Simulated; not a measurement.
# MoS2 (P6_3/mmc): the gap under strain at three levels, part 2 of 3

Does the cheap functional get the change of gap under strain right for MoS2 (P6_3/mmc)?

A semilocal functional, HSE06 and G0W0, plane waves, PAW. Known limits of the many-body steps: not at the basis limit; no spin-orbit coupling; coarse k mesh.

So far. Step 4 (Unstrained: HSE06): The gap stands +0.56 eV against PBE. Step 5 (Hydrostatic -2.0 %: PBE): The gap is indirect, with the least direct gap 1.07 eV higher.

The database entry behind the starting cell differs from later determinations by our own check (about 0.3 % long), so it need not match the best structure at ambient conditions.

**6. Hydrostatic -2.0 %: G0W0**

This step: G0W0 on PBE, plane waves, PAW.

input.yaml

```yaml
crystal:
  lattice:
    - [3.10562, 0.0, 0.0]
    - [-1.55281, 2.6895458145, 0.0]
    - [0.0, 0.0, 12.07752]
  atoms:
    - { symbol: Mo, position: [0.3333333333, 0.6666666667, 0.25] }
    - { symbol: Mo, position: [0.6666666667, 0.3333333333, 0.75] }
    - { symbol: S, position: [0.3333333333, 0.6666666667, 0.6192095368] }
    - { symbol: S, position: [0.6666666667, 0.3333333333, 0.1192095368] }
    - { symbol: S, position: [0.3333333333, 0.6666666667, 0.8807904632] }
    - { symbol: S, position: [0.6666666667, 0.3333333333, 0.3807904632] }
kpoints:
  mp_grid: { grid: [6, 6, 2] }
hamiltonian:
  xc: pbe
scf:
  occupations: { method: fixed }
gw:
  n_empty_bands: 403
  ecut_chi: 140
  qp_bands: [v2, c2]
  qp_kpoints: band_edges
  screening: { model: contour_deformation }
```

Launch:

```sh
dft run input.yaml --threads 3 --pin off --max-ram 92160MiB --backend cuda --events-out ev --progress --plain --runs-dir out --devices 1 --max-vram 13GiB
```

Numbers of over 12 decimals in the logs are rounded to 6 here.

Output:

```text
GPUs: using 1 of 1 available (devices: 1).
[...]
GPU FFT provider: cuFFT
GPU libraries: cuBLAS 13.8.2, cuFFT 12.4.0, cuSOLVER 12.3.4
Crystal: 6 atoms, lattice volume = 100.880 Å³
Basis set: ecut = 420 eV, 1973 PW (Γ)
Bands: 32, of which v1, the nominal top of the filled ones, is band 26 counted from 1 (25 counted from 0)
Symmetry: 24 space group operations
[...]
k-points: 14 of 72
[...]
1    28     14.1390   -13.7973    -4.3766   -18.5207  0.7437    14.4881    14.4859  root
[...]
13    25     11.2022   -19.2462     0.5122   -18.7069  0.7447    11.1752    11.1752  root
    13    26     11.2022   -19.2462     0.5122   -18.7069  0.7447    11.1752    11.1752  root
    13    27     13.1932   -16.1629    -4.1258   -20.7176  0.7386    13.6251    13.6222  root
    13    28     13.1932   -16.1629    -4.1258   -20.7176  0.7386    13.6251    13.6222  root
[key lines of the parts left out:]
SCF converged after 7 iterations
Free energy (F): -13525.355945 eV
Fermi energy:    11.865641 eV
```

Elapsed: 78 s, on 1 × NVIDIA H100 80GB HBM3 (shared by 6 runs) with 3 threads of AMD EPYC 7R13 (Zen 3), shared host; peak memory 1.6 GiB; 2 min of CPU time.

Numbers from this step:

| Item | Value |
| --- | --- |
| bands summed | 429 |
| RPA ε∞ on this mesh (eigenvalues) | 7.326, 14.94, 14.94 |
| plane waves in the screening matrix | 341 |
| G0W0 gap on the mesh | 1.135 eV |
| k of the valence top | 0, 0, 0 |
| k of the conduction bottom | 0.1667, 0.1667, 0 |
| starting gap on the mesh | 0.7872 eV |
| least direct G0W0 gap on the computed points | 2.297 eV |

The gap on the mesh goes from 0.79 eV to 1.14 eV, a correction of +0.35 eV. Between the two edge states, bare exchange in place of the xc potential would open the gap by 4.71 eV, and correlation takes back 4.36 eV.

**7. Hydrostatic -2.0 %: HSE06**

This step: DFT, HSE06, plane waves, PAW.

input.yaml: that of step 6 with these lines changed.

```diff
@@ -14,11 +14,18 @@
   mp_grid: { grid: [6, 6, 2] }
+  band_path:
+    path:
+      - [0.0, 0.0, 0.0]
+      - [0.5, 0.0, 0.0]
+      - [0.33333333, 0.33333333, 0.0]
+      - [0.0, 0.0, 0.5]
+      - [0.5, 0.0, 0.5]
+      - [0.33333333, 0.33333333, 0.5]
+      - [0.1666666667, 0.1666666667, 0.0]
+    npoints: 1
 hamiltonian:
-  xc: pbe
+  xc: hse06
 scf:
   occupations: { method: fixed }
-gw:
-  n_empty_bands: 403
-  ecut_chi: 140
-  qp_bands: [v2, c2]
-  qp_kpoints: band_edges
-  screening: { model: contour_deformation }
+  n_extra_bands: 6
+output:
+  eigenvalues: true
```

Output:

```text
[...]
GPUs: using 1 of 1 available (devices: 1).
[...]
GPU FFT provider: cuFFT
GPU libraries: cuBLAS 13.8.2, cuFFT 12.4.0, cuSOLVER 12.3.4
Crystal: 6 atoms, lattice volume = 100.880 Å³
Basis set: ecut = 420 eV, 1973 PW (Γ)
Bands: 32, of which v1, the nominal top of the filled ones, is band 26 counted from 1 (25 counted from 0)
Symmetry: 24 space group operations
[...]
k-points: 14 of 72
[...]
Fermi energy:    11.498522 eV
[...]
--- Band table (eV; the first three rows and the last of 14) ---
  k-point 0: bands = [... 22 lower, 9.3411, 9.9602, 10.1570, 11.4985, 14.4994, 14.4994, 14.5442, 14.5442, ... 2 higher]
  k-point 1: bands = [... 22 lower, 9.3042, 9.3042, 11.1628, 11.1628, 14.4969, 14.4969, 14.4969, 14.4969, ... 2 higher]
  k-point 2: bands = [... 22 lower, 9.1899, 9.9839, 10.1607, 10.6033, 13.6616, 14.0768, 14.2557, 14.2840, ... 2 higher]
  k-point 13: bands = [... 22 lower, 8.0692, 8.0692, 10.8192, 10.8192, 13.3252, 13.3252, 14.4532, 14.4532, ... 2 higher]
[key lines of the parts left out:]
Free energy (F): -13531.472979 eV
```

It took 37 s on 1 × NVIDIA H100 80GB HBM3 (shared by 6 runs) with 3 threads; peak memory 1.3 GiB; 45 s of CPU time.

Numbers from this step:

| Quantity | Value |
| --- | --- |
| gap | 1.331 eV |
| valence top at | Γ |
| conduction bottom at | k = (0.167, 0.167, 0.000) |
| least direct gap | 2.363 eV |

The gap stands +0.54 eV against PBE.

**8. Hydrostatic -4.0 %: PBE**

This step: DFT, PBE, plane waves, PAW.

The cell differs from the one that the last finished run ended in (a 3.106 → 3.042 Å, b 3.106 → 3.042 Å, c 12.078 → 11.831 Å).

input.yaml

```yaml
crystal:
  lattice:
    - [3.04224, 0.0, 0.0]
    - [-1.52112, 2.6346571244, 0.0]
    - [0.0, 0.0, 11.83104]
  atoms:
    - { symbol: Mo, position: [0.3333333333, 0.6666666667, 0.25] }
    - { symbol: Mo, position: [0.6666666667, 0.3333333333, 0.75] }
    - { symbol: S, position: [0.3333333333, 0.6666666667, 0.6150121061] }
    - { symbol: S, position: [0.6666666667, 0.3333333333, 0.1150121061] }
    - { symbol: S, position: [0.3333333333, 0.6666666667, 0.8849878939] }
    - { symbol: S, position: [0.6666666667, 0.3333333333, 0.3849878939] }
kpoints:
  mp_grid: { grid: [12, 12, 2] }
  band_path:
    path:
      - [0.0, 0.0, 0.0]
      - [0.5, 0.0, 0.0]
      - [0.33333333, 0.33333333, 0.0]
      - [0.0, 0.0, 0.5]
      - [0.5, 0.0, 0.5]
      - [0.33333333, 0.33333333, 0.5]
      - [0.1666666667, 0.1666666667, 0.0]
    npoints: 1
hamiltonian:
  xc: pbe
scf:
  occupations: { method: fermi_dirac, width: 0.02 }
  n_extra_bands: 6
output:
  eigenvalues: true
  write_density: true
  write_potential: true
  elf: true
  volumetric_format: npy
```

Output:

```text
[...]
GPUs: using 1 of 1 available (devices: 1).
[...]
GPU FFT provider: cuFFT
GPU libraries: cuBLAS 13.8.2, cuFFT 12.4.0, cuSOLVER 12.3.4
Crystal: 6 atoms, lattice volume = 94.829 Å³
Basis set: ecut = 420 eV, 1839 PW (Γ)
Bands: 32, of which v1, the nominal top of the filled ones, is band 26 counted from 1 (25 counted from 0)
Symmetry: 24 space group operations
[...]
k-points: 38 of 288
[...]
--- Band table (eV; the first three rows and the last of 38) ---
  k-point 0: bands = [... 22 lower, 11.1407, 11.2154, 11.9286, 12.9307, 15.3719, 15.3719, 15.3899, 15.3899, ... 2 higher]
  k-point 1: bands = [... 22 lower, 11.0976, 11.0976, 12.6394, 12.6394, 15.3602, 15.3602, 15.3602, 15.3602, ... 2 higher]
  k-point 2: bands = [... 22 lower, 11.1217, 11.2652, 12.0997, 12.7061, 15.2138, 15.2334, 15.2682, 15.2865, ... 2 higher]
  k-point 37: bands = [... 22 lower, 9.7841, 9.7841, 12.2636, 12.2636, 14.5456, 14.5456, 14.9966, 14.9966, ... 2 higher]
[key lines of the parts left out:]
SCF converged after 6 iterations
Free energy (F): -13524.958312 eV
Fermi energy:    13.236710 eV
```

Elapsed: 7.5 s, on 1 × NVIDIA H100 80GB HBM3 (shared by 6 runs) with 3 threads; peak memory 0.94 GiB; 7.9 s of CPU time.

Numbers from this step:

```
gap                  : 0.6478 eV
valence top at       : Γ
conduction bottom at : k = (0.167, 0.167, 0.000)
least direct gap     : 1.828 eV
```

The gap is indirect, with the least direct gap 1.18 eV higher.

**9. Hydrostatic -4.0 %: G0W0**

This step: G0W0 on PBE, plane waves, PAW.

input.yaml, the sections that differ from step 8:

```yaml
kpoints:
  mp_grid: { grid: [6, 6, 2] }
scf:
  occupations: { method: fixed }
gw:
  n_empty_bands: 403
  ecut_chi: 140
  qp_bands: [v2, c2]
  qp_kpoints: band_edges
  screening: { model: contour_deformation }
# crystal, hamiltonian: as in step 8
# output: removed
```

Output:

```text
GPUs: using 1 of 1 available (devices: 1).
[...]
GPU FFT provider: cuFFT
GPU libraries: cuBLAS 13.8.2, cuFFT 12.4.0, cuSOLVER 12.3.4
Crystal: 6 atoms, lattice volume = 94.829 Å³
Basis set: ecut = 420 eV, 1839 PW (Γ)
Bands: 32, of which v1, the nominal top of the filled ones, is band 26 counted from 1 (25 counted from 0)
Symmetry: 24 space group operations
[...]
k-points: 14 of 72
[...]
1    28     15.3602   -13.8931    -4.3891   -18.6032  0.7466    15.6830    15.6813  root
[...]
13    25     12.2654   -19.2082     0.5801   -18.5927  0.7508    12.2299    12.2299  root
    13    26     12.2654   -19.2082     0.5801   -18.5927  0.7508    12.2299    12.2299  root
    13    27     14.5459   -16.2151    -4.2752   -20.9135  0.7437    14.9719    14.9692  root
    13    28     14.5459   -16.2151    -4.2752   -20.9135  0.7437    14.9719    14.9692  root
[key lines of the parts left out:]
SCF converged after 7 iterations
Free energy (F): -13524.959305 eV
Fermi energy:    12.930334 eV
```

Wall time 68 s (1 × NVIDIA H100 80GB HBM3 (shared by 6 runs) with 3 threads); peak memory 1.6 GiB; 97 s of CPU time.

Numbers from this step:

| Item | Value |
| --- | --- |
| bands summed | 429 |
| RPA ε∞ on this mesh (eigenvalues) | 8.933, 15.15, 15.15 |
| plane waves in the screening matrix | 341 |
| G0W0 gap on the mesh | 0.9883 eV |
| k of the valence top | 0, 0, 0 |
| k of the conduction bottom | 0.1667, 0.1667, 0 |
| starting gap on the mesh | 0.6490 eV |
| least direct G0W0 gap on the computed points | 2.155 eV |

The gap on the mesh goes from 0.65 eV to 0.99 eV, a correction of +0.34 eV. Between the two edge states, bare exchange in place of the xc potential would open the gap by 4.64 eV, and correlation takes back 4.30 eV.

**10. Hydrostatic -4.0 %: HSE06**

This step: DFT, HSE06, plane waves, PAW.

input.yaml: that of step 9 with these lines changed.

```diff
@@ -14,11 +14,18 @@
   mp_grid: { grid: [6, 6, 2] }
+  band_path:
+    path:
+      - [0.0, 0.0, 0.0]
+      - [0.5, 0.0, 0.0]
+      - [0.33333333, 0.33333333, 0.0]
+      - [0.0, 0.0, 0.5]
+      - [0.5, 0.0, 0.5]
+      - [0.33333333, 0.33333333, 0.5]
+      - [0.1666666667, 0.1666666667, 0.0]
+    npoints: 1
 hamiltonian:
-  xc: pbe
+  xc: hse06
 scf:
   occupations: { method: fixed }
-gw:
-  n_empty_bands: 403
-  ecut_chi: 140
-  qp_bands: [v2, c2]
-  qp_kpoints: band_edges
-  screening: { model: contour_deformation }
+  n_extra_bands: 6
+output:
+  eigenvalues: true
```

Output:

```text
[...]
GPUs: using 1 of 1 available (devices: 1).
[...]
GPU FFT provider: cuFFT
GPU libraries: cuBLAS 13.8.2, cuFFT 12.4.0, cuSOLVER 12.3.4
Crystal: 6 atoms, lattice volume = 94.829 Å³
Basis set: ecut = 420 eV, 1839 PW (Γ)
Bands: 32, of which v1, the nominal top of the filled ones, is band 26 counted from 1 (25 counted from 0)
Symmetry: 24 space group operations
[...]
k-points: 14 of 72
[...]
Fermi energy:    12.573626 eV
[...]
--- Band table (eV; the first three rows and the last of 14) ---
  k-point 0: bands = [... 22 lower, 10.6141, 10.6874, 11.3514, 12.5736, 15.7271, 15.7271, 15.7458, 15.7458, ... 2 higher]
  k-point 1: bands = [... 22 lower, 10.5631, 10.5631, 12.2255, 12.2255, 15.7242, 15.7242, 15.7242, 15.7242, ... 2 higher]
  k-point 2: bands = [... 22 lower, 10.2997, 10.8078, 11.2933, 11.6076, 14.7691, 15.1882, 15.3933, 15.4948, ... 2 higher]
  k-point 13: bands = [... 22 lower, 8.9816, 8.9816, 11.8733, 11.8733, 14.7189, 14.7189, 15.3609, 15.3609, ... 2 higher]
[key lines of the parts left out:]
Free energy (F): -13531.152947 eV
```

The job ended after 35 s (1 × NVIDIA H100 80GB HBM3 (shared by 6 runs) with 3 threads; peak memory 1.3 GiB).

This step gave:

| Item | Value |
| --- | --- |
| gap | 1.169 eV |
| valence top at | Γ |
| conduction bottom at | k = (0.167, 0.167, 0.000) |
| least direct gap | 2.510 eV |

The gap stands +0.52 eV against PBE.

**11. Uniaxial along z -2.0 %: PBE**

This step: DFT, PBE, plane waves, PAW.

The cell differs from the one that the last finished run ended in (a 3.042 → 3.169 Å, b 3.042 → 3.169 Å, c 11.831 → 12.078 Å).

input.yaml

```yaml
crystal:
  lattice:
    - [3.169, 0.0, 0.0]
    - [-1.5845, 2.7444345046, 0.0]
    - [0.0, 0.0, 12.07752]
  atoms:
    - { symbol: Mo, position: [0.3333333333, 0.6666666667, 0.25] }
    - { symbol: Mo, position: [0.6666666667, 0.3333333333, 0.75] }
    - { symbol: S, position: [0.3333333333, 0.6666666667, 0.6209224763] }
    - { symbol: S, position: [0.6666666667, 0.3333333333, 0.1209224763] }
    - { symbol: S, position: [0.3333333333, 0.6666666667, 0.8790775237] }
    - { symbol: S, position: [0.6666666667, 0.3333333333, 0.3790775237] }
kpoints:
  mp_grid: { grid: [12, 12, 2] }
  band_path:
    path:
      - [0.0, 0.0, 0.0]
      - [0.5, 0.0, 0.0]
      - [0.33333333, 0.33333333, 0.0]
      - [0.0, 0.0, 0.5]
      - [0.5, 0.0, 0.5]
      - [0.33333333, 0.33333333, 0.5]
      - [0.1666666667, 0.1666666667, 0.0]
    npoints: 1
hamiltonian:
  xc: pbe
scf:
  occupations: { method: fermi_dirac, width: 0.02 }
  n_extra_bands: 6
output:
  eigenvalues: true
```

Output:

```text
[...]
GPUs: using 1 of 1 available (devices: 1).
[...]
GPU FFT provider: cuFFT
GPU libraries: cuBLAS 13.8.2, cuFFT 12.4.0, cuSOLVER 12.3.4
Crystal: 6 atoms, lattice volume = 105.040 Å³
Basis set: ecut = 420 eV, 2045 PW (Γ)
Bands: 32, of which v1, the nominal top of the filled ones, is band 26 counted from 1 (25 counted from 0)
Symmetry: 24 space group operations
[...]
k-points: 38 of 288
[...]
--- Band table (eV; the first three rows and the last of 38) ---
  k-point 0: bands = [... 22 lower, 9.0760, 10.0898, 10.2331, 11.3283, 13.3201, 13.3201, 13.3540, 13.3540, ... 2 higher]
  k-point 1: bands = [... 22 lower, 9.0454, 9.0454, 11.0718, 11.0718, 13.3240, 13.3240, 13.3240, 13.3240, ... 2 higher]
  k-point 2: bands = [... 22 lower, 9.1616, 10.1003, 10.3259, 11.0924, 13.2119, 13.2560, 13.3422, 13.3468, ... 2 higher]
  k-point 37: bands = [... 22 lower, 8.3680, 8.3680, 10.5190, 10.5190, 12.2612, 12.2612, 13.5391, 13.5391, ... 2 higher]
[key lines of the parts left out:]
SCF converged after 6 iterations
Free energy (F): -13525.495764 eV
Fermi energy:    11.698426 eV
```

Run time: 9.2 s. Hardware: 1 × NVIDIA H100 80GB HBM3 (shared by 6 runs) with 3 threads; peak memory 0.93 GiB; 8.8 s of CPU time.

This step gave:

```
gap                  : 0.7762 eV
valence top at       : Γ
conduction bottom at : k = (0.167, 0.167, 0.000)
least direct gap     : 1.632 eV
```

The gap is indirect, with the least direct gap 0.86 eV higher.

**12. Uniaxial along z -2.0 %: G0W0**

This step: G0W0 on PBE, plane waves, PAW.

input.yaml, the sections that differ from step 11:

```yaml
kpoints:
  mp_grid: { grid: [6, 6, 2] }
scf:
  occupations: { method: fixed }
gw:
  n_empty_bands: 403
  ecut_chi: 140
  qp_bands: [v2, c2]
  qp_kpoints: band_edges
  screening: { model: contour_deformation }
# crystal, hamiltonian: as in step 11
# output: removed
```

Output:

```text
GPUs: using 1 of 1 available (devices: 1).
[...]
GPU FFT provider: cuFFT
GPU libraries: cuBLAS 13.8.2, cuFFT 12.4.0, cuSOLVER 12.3.4
Crystal: 6 atoms, lattice volume = 105.040 Å³
Basis set: ecut = 420 eV, 2045 PW (Γ)
Bands: 32, of which v1, the nominal top of the filled ones, is band 26 counted from 1 (25 counted from 0)
Symmetry: 24 space group operations
[...]
k-points: 14 of 72
[...]
1    28     13.3239   -13.7377    -4.3549   -18.4454  0.7399    13.6793    13.6768  root
[...]
13    25     10.5204   -19.2583     0.4429   -18.8061  0.7387    10.5110    10.5110  root
    13    26     10.5204   -19.2583     0.4429   -18.8061  0.7387    10.5110    10.5110  root
    13    27     12.2608   -16.1229    -3.9829   -20.5261  0.7328    12.6841    12.6812  root
    13    28     12.2608   -16.1229    -3.9829   -20.5261  0.7328    12.6841    12.6812  root
[key lines of the parts left out:]
SCF converged after 6 iterations
Free energy (F): -13525.495636 eV
Fermi energy:    11.327705 eV
```

It took 58 s on 1 × NVIDIA H100 80GB HBM3 (shared by 6 runs) with 3 threads; peak memory 1.6 GiB.

This step gave:

| Item | Value |
| --- | --- |
| bands summed | 429 |
| RPA ε∞ on this mesh (eigenvalues) | 6.813, 15.42, 15.42 |
| plane waves in the screening matrix | 353 |
| G0W0 gap on the mesh | 1.121 eV |
| k of the valence top | 0, 0, 0 |
| k of the conduction bottom | 0.1667, 0.1667, 0 |
| starting gap on the mesh | 0.7774 eV |
| least direct G0W0 gap on the computed points | 2.048 eV |

The gap on the mesh goes from 0.78 eV to 1.12 eV, a correction of +0.34 eV. Between the two edge states, bare exchange in place of the xc potential would open the gap by 4.70 eV, and correlation takes back 4.36 eV.

**13. Uniaxial along z -2.0 %: HSE06**

This step: DFT, HSE06, plane waves, PAW.

input.yaml: that of step 12 with these lines changed.

```diff
@@ -14,11 +14,22 @@
   mp_grid: { grid: [6, 6, 2] }
+  band_path:
+    path:
+      - [0.0, 0.0, 0.0]
+      - [0.5, 0.0, 0.0]
+      - [0.33333333, 0.33333333, 0.0]
+      - [0.0, 0.0, 0.5]
+      - [0.5, 0.0, 0.5]
+      - [0.33333333, 0.33333333, 0.5]
+      - [0.1666666667, 0.1666666667, 0.0]
+    npoints: 1
 hamiltonian:
-  xc: pbe
+  xc: hse06
 scf:
   occupations: { method: fixed }
-gw:
-  n_empty_bands: 403
-  ecut_chi: 140
-  qp_bands: [v2, c2]
-  qp_kpoints: band_edges
-  screening: { model: contour_deformation }
+  n_extra_bands: 6
+output:
+  eigenvalues: true
+  write_density: true
+  write_potential: true
+  elf: true
+  volumetric_format: npy
```

Output:

```text
[...]
GPUs: using 1 of 1 available (devices: 1).
[...]
GPU FFT provider: cuFFT
GPU libraries: cuBLAS 13.8.2, cuFFT 12.4.0, cuSOLVER 12.3.4
Crystal: 6 atoms, lattice volume = 105.040 Å³
Basis set: ecut = 420 eV, 2045 PW (Γ)
Bands: 32, of which v1, the nominal top of the filled ones, is band 26 counted from 1 (25 counted from 0)
Symmetry: 24 space group operations
[...]
k-points: 14 of 72
[...]
Fermi energy:    10.966216 eV
[...]
--- Band table (eV; the first three rows and the last of 14) ---
  k-point 0: bands = [... 22 lower, 8.5013, 9.6110, 9.6486, 10.9662, 13.6699, 13.6699, 13.7078, 13.7078, ... 2 higher]
  k-point 1: bands = [... 22 lower, 8.4656, 8.4656, 10.6652, 10.6652, 13.6715, 13.6715, 13.6715, 13.6715, ... 2 higher]
  k-point 2: bands = [... 22 lower, 8.5269, 9.5517, 9.5657, 10.0298, 13.0112, 13.3333, 13.4468, 13.6429, ... 2 higher]
  k-point 13: bands = [... 22 lower, 7.5838, 7.5838, 10.1477, 10.1477, 12.3516, 12.3516, 13.9296, 13.9296, ... 2 higher]
[key lines of the parts left out:]
Free energy (F): -13531.533439 eV
```

It took 41 s on 1 × NVIDIA H100 80GB HBM3 (shared by 6 runs) with 3 threads; peak memory 1.3 GiB.

This step gave:

```
gap                  : 1.323 eV
valence top at       : Γ
conduction bottom at : k = (0.167, 0.167, 0.000)
least direct gap     : 2.088 eV
```

The gap stands +0.55 eV against PBE.

(Part 2 of 3 ends here.)

[Paths, hosts, dates, memory and timing lines, banners, echoed tables and standing remarks are left out of the program output.]

[Logs are printed without paths, hosts, clocks, repeated set-up lines and the standing remarks that a program may print on its own settings, such as how far it seeks lower states.]

[Runs of the session that timed out or met a known fault of the program may be left out.]

[Cells called generated may have been cut or substituted from an entry of the Crystallography Open Database or the Materials Project.]

[Hosts, paths, dates, database ids (printed as entryN), source tags and the programs' standing remarks are cut or masked in the printed files.]
